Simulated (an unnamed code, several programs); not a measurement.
YOF (PbFCl type), relaxed with PBE in the unnamed code (plane waves, PAW): it is tetragonal, P4/nmm (No. 129); a = 3.930 Å, c = 5.501 Å in the conventional setting, 14.16 Å³ an atom. O has 4 Y at 2.23 Å; Y has 1 F at 2.19 Å and 4 O at 2.23 Å; F has 1 Y at 2.19 Å. The cell was then scaled with its shape and fractional coordinates held, which makes it stiffer than a relaxed compression. No spin polarisation. The prototype was imposed, so other structures may be more stable.

```csv
V (Å³/atom),E (meV/atom)
13.309,22.24
13.734,5.27
14.159,0.00
15.008,18.10
```

Problem. Pass a cubic E = c₀ + c₁u + c₂u² + c₃u³, with u = V − 14.052 Å³, through these points.

Solution. c₀ = 0.31, c₁ = -5.994, c₂ = 29.063, c₃ = -3.4846 (meV and Å³).

Problem. Where is the minimum, and what bulk modulus follows?

Solution. dE/du = 0 at u = +0.105, so V₀ = 14.16 Å³. B = V₀ d²E/dV² = 14.16 × (2c₂ + 6c₃u) = 14.16 × 55.929 = 792 meV/Å³, and 1 meV/Å³ is 0.16022 GPa: 127 GPa. A third-order Birch-Murnaghan fit to all five points gives 14.16 Å³ and 126 GPa.

Problem. Predict the energy and the pressure at the withheld volume, 14.584 Å³.

Solution. With u = +0.532: E ≈ 4.82 meV and P = −dE/dV ≈ -3.52 GPa. The run gives 4.77 meV and, from its stress, -3.50 GPa.

Run times: 5 of the runs behind this (PBE single point; inputs of 6 atoms) took 1.7 to 2.2 s of wall time each (median 1.9 s), on 2 threads of Intel Xeon Platinum 8488C (Sapphire Rapids). Launch command: `dft run input.yaml --threads 2 --pin off --max-ram 3686MiB --backend cpu --events-out ev --progress --plain --runs-dir out`. The hosts were shared, and the unnamed code was a development build.
